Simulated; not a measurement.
Theory: DFT PBE, scalar-relativistic, plane waves, PAW. All cells share a 420 eV cutoff and Γ-centred k meshes spaced at most about 0.3 Å⁻¹ (about 0.25 or finer for metals, 2π included). No spin polarisation.

Temperature and zero-point effects are left out.

Two relaxed structures of Ti₃Si₈Mo:

A.

```
Ti Si Mo
1.0
     4.54684    0.00000    0.00000
     0.00000    4.54684    0.00000
     0.00000    0.00000    8.19009
Ti Si Mo
3 8 1
Direct
  0.00000 0.50000 0.50000
  0.50000 0.00000 0.50000
  0.50000 0.50000 0.00000
  0.00000 0.00000 0.67016
  0.00000 0.50000 0.16445
  0.50000 0.00000 0.16445
  0.50000 0.50000 0.68025
  0.00000 0.00000 0.32984
  0.00000 0.50000 0.83555
  0.50000 0.00000 0.83555
  0.50000 0.50000 0.31975
  0.00000 0.00000 0.00000
```

B.

```
Ti Si Mo
1.0
     2.27668   -4.07498    0.00000
     2.27668    4.07498    0.00000
     0.00000    0.00000    9.12067
Ti Si Mo
3 8 1
Direct
  0.00000 0.00000 0.75001
  0.50000 0.50000 0.50000
  0.00000 0.00000 0.24999
  0.66949 0.33051 0.75155
  0.16918 0.83082 0.50000
  0.66949 0.33051 0.24845
  0.16689 0.83312 0.00000
  0.33051 0.66949 0.75155
  0.83082 0.16918 0.50000
  0.33051 0.66949 0.24845
  0.83312 0.16689 0.00000
  0.50000 0.50000 0.00000
```

Problem. Which placement of the atoms is lower in energy, and by how much?

Solution. They are level within the accuracy (4 meV/atom apart, with A the lower in these runs). The two share one framework of sites and differ in which element sits where. A has space group P4/mmm (No. 123), 14.1 Å³/atom and no gap on its mesh; B has space group Cmmm (No. 65), 14.1 Å³/atom and no gap. Counting Si atoms around Mo and Ti (those within 1.25 times the shortest such distance or 1.15 times the sum of covalent radii), A and B both have Ti 10, Mo 10. In A, around Ti on a site of symmetry mmm lie 10 Si at 2.67–2.75 Å and 4 Ti at 3.22 Å; Si on a site of symmetry 4mm has 5 Si at 2.65–2.79 Å, 4 Ti at 2.67 Å, 1 Mo at 2.70 Å and 4 Si at 3.22 Å; Mo has 10 Si at 2.64–2.70 Å and 4 Ti at 3.22 Å; 3 more sites not described. In B, Ti on a site of symmetry mm2 has 10 Si at 2.65–2.69 Å, 2 Mo at 3.22 Å and 2 Ti at 3.22 Å; around Si on a site of symmetry m lie 5 Si at 2.63–2.76 Å, 1 Mo at 2.65 Å, 4 Ti at 2.66–2.69 Å and 4 Si at 3.21–3.23 Å; Mo is surrounded by 10 Si at 2.65–2.71 Å and 4 Ti at 3.22 Å; 3 more sites not described. Both come from invented guesses.

For metals, differences of a few meV/atom aren't resolved. Cells relaxed within their symmetry can be saddle points.
